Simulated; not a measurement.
## KCuO2 single point

Input file of the program:

```yaml
crystal:
  lattice:
    - [4.657327, 0.0, 0.0]
    - [2.328663, -5.85576, 0.0]
    - [0.0, 0.0, -5.290645]
  atoms:
    - { symbol: Cu, position: [0.0, 0.0, 0.75] }
    - { symbol: Cu, position: [0.0, 0.0, 0.25] }
    - { symbol: O, position: [0.104, 0.792, 0.0] }
    - { symbol: O, position: [0.896, 0.208, 0.5] }
    - { symbol: O, position: [0.896, 0.208, 0.0] }
    - { symbol: O, position: [0.104, 0.792, 0.5] }
    - { symbol: K, position: [0.308, 0.384, 0.75] }
    - { symbol: K, position: [0.692, 0.616, 0.25] }
  symmetry: { tolerance: 0.0003 }
kpoints:
  mp_grid: { grid: [6, 6, 5], shift: [0, 0, 0] }
  band_path:
    path:
      - [0.0, 0.0, 0.0]
      - [0.0, -0.5, 0.0]
      - [0.42092905, -0.28953547, 0.0]
      - [0.57907095, 0.28953547, 0.0]
      - [0.0, 0.0, 0.0]
      - [0.0, 0.0, -0.5]
      - [0.57907095, 0.28953547, -0.5]
      - [0.42092905, -0.28953547, -0.5]
      - [0.0, -0.5, -0.5]
      - [0.0, -0.5, 0.0]
      - [0.0, 0.0, 0.0]
    npoints: 6
magnetization:
  spin_polarized: false
scf:
  occupations: { method: methfessel_paxton, width: 0.0118 }
  lower_state_search: "off"
  max_iter: 200
hamiltonian:
  pseudopotentials: { kind: paw }
  xc: pbe
  hubbard:
    projectors: all-electron-ortho-atomic
    sites: [{ species: Cu, l: d, u_eff: 4.14 }]
basis:
  ecutwfc: 420
  fft_grid_basis: typed
output:
  forces: true
  stress: true
  eigenvalues: true
  bader: true
  populations: true
  elf: true
  write_potential: true
  volumetric_format: npy
  dos:
    e_range: [-12, 8]
    de: 0.05
    projected: { site_lists: { Cu: [Cu], K: [K], O: [O] } }
checkpoint:
  read: saved_state
```

The saved state is an earlier solution for the same cell, perhaps on another mesh. 

Output (shortened):

```
Cu: projections on atomic orbitals take those of the free atom [Ne] 3s2 3p6 3d10 4s1, of charge +0.00 (hamiltonian.pseudopotentials.projection_atoms); the dataset's partial waves leave at most 2.0e-6 of an orbital's norm unspanned inside its sphere
O: projections on atomic orbitals take those of the free atom [He] 2s2 2p4, of charge +0.00 (hamiltonian.pseudopotentials.projection_atoms); the dataset's partial waves leave at most 1.9e-8 of an orbital's norm unspanned inside its sphere
K: projections on atomic orbitals take those of the free atom [Ne] 3s2 3p6 4s1, of charge +0.00 (hamiltonian.pseudopotentials.projection_atoms); the dataset's partial waves leave at most 2.3e-7 of an orbital's norm unspanned inside its sphere
Pseudopotentials: kind: paw
Pseudopotential: Cu, paw, valence charge 19, recommended cutoff 420 eV (normal), Cu.paw
Pseudopotential: O, paw, valence charge 6, recommended cutoff 420 eV (normal), O.paw
Pseudopotential: K, paw, valence charge 9, recommended cutoff 420 eV (normal), K.paw
Functional definition: PBE
  exchange = pbe_x(kappa = kappa, mu = beta*pi^2/3)
  correlation = pbe_c(beta = beta)
Crystal: 8 atoms, lattice volume = 144.287 Å³
Basis set: ecut = 420 eV, 2833 PW (Γ), exchange–correlation on 64×90×72 points (8 copies of the dense FFT grid, shifted against one another)
Bands: 48, of which v1, the nominal top of the filled ones, is band 40 counted from 1 (39 counted from 0)
Symmetry: 8 space group operations
Space group: Cmcm (ITA 63), of the structure as read, at distance tolerance 1.6e-3 Å
k-points: 39 of 180
Initial density: read from a saved state, or passed on in memory by an earlier SCF of this step, an earlier step, the calling program or the single point that the run made first
Functional: x = pbe(κ = 0.804, μ = 0.2195), c = pbe(β = 0.0667)
SCF iter   1: F=—  Δρ=1.17e-2  dr2=1.37e-2
SCF iter   2: F=—  S|Δr|=    0.00e0  Δρ=6.04e-3  dr2=3.54e-3
SCF iter   3: F=—  S|Δr|=    0.00e0  Δρ=6.55e-4  dr2=2.56e-4
SCF iter   4: F=—  S|Δr|=    0.00e0  Δρ=4.06e-4  dr2=1.93e-4  defer=3
SCF iter   5: F=—  S|Δr|=    0.00e0  Δρ=2.29e-4  dr2=6.43e-5  defer=3
SCF iter   6: F=—  S|Δr|=    0.00e0  Δρ=1.53e-4  dr2=2.86e-5  defer=3
SCF iter   7: F=—  S|Δr|=    0.00e0  Δρ=4.11e-5  dr2=2.15e-6  defer=3
SCF iter   8: F=-18591.5073 eV  S|Δr|=    0.00e0  Δρ=5.33e-6  dr2=5.94e-8
Free energy (F): -18591.5073 eV
Harris-Foulkes:  -18591.5073 eV  (|F-HF|=8.38e-8)
Internal energy: -18591.5073 eV  (E = F + TS)
E sigma→0 (E₀):  -18591.5073 eV
Fermi energy:    4.8378 eV
--- Per-component energies (eV) ---
  E_band       = -1475.9779
  E_kinetic    = 1802.6111
  E_local      = -17349.5887  (includes V_loc(G=0)·N_el)
  E_nonlocal   = 977.9639
  E_hartree    = 7563.0593
  E_xc         = -745.9697
  E_vxc        = -939.1293  (∫ρ·V_xc dr)
  E_hubbard    = 2.2126  (on-site DFT+U / exact-exchange correction)
  E_vhub       = -33.7322  (the Hubbard potential's part of the band-sum identity)
  E_paw        = -5497.9990  (= ΣΔE_a)
  E_vpaw       = -1060.2140  (= ΣTr[D̂ρ^β])
  E_aug_tail   = 0.0099  (compensation charges beyond the density's cutoff)
  E_ewald      = -5343.8067
  E_smearing   =  0.0000  (= −TS)
--- Forces (eV/Å), atoms counted from 1 ---
  atom   1  Cu     0.0000     0.3165     0.0000
  atom   2  Cu     0.0000    -0.3165     0.0000
  atom   3  O      0.0000     1.1424    -0.1351
  atom   4  O      0.0000    -1.1424    -0.1351
  atom   5  O      0.0000    -1.1424     0.1351
  atom   6  O      0.0000     1.1424     0.1351
  atom   7  K      0.0000    -0.0500     0.0000
  atom   8  K      0.0000     0.0500     0.0000
--- Stress (GPa, compression-positive) ---
       -0.2411       0.0000       0.0000
        0.0000       5.3058       0.0000
        0.0000       0.0000       9.8386
  P = ⅓ Tr σ = 4.9678 GPa (49.678 kbar)
--- Bader charges: 8 sites ---
  site symbol  charge [e]  shift [e]
     0     Cu      1.1215     0.0126
     1     Cu      1.1215     0.0126
     2      O     -0.9856     0.0063
     3      O     -0.9856     0.0063
     4      O     -0.9856     0.0063
     5      O     -0.9855     0.0063
     6      K      0.8496     0.0000
     7      K      0.8496     0.0000
```

Origin: a known structure type with other elements, at an estimated volume, so it need not be a known compound. Caveats: a Hubbard term without moments, so a magnetic state may lie lower.

Run time: the run behind this (8 atoms in its input) took 93 s on one thread (processor not recorded). The program was a development build.
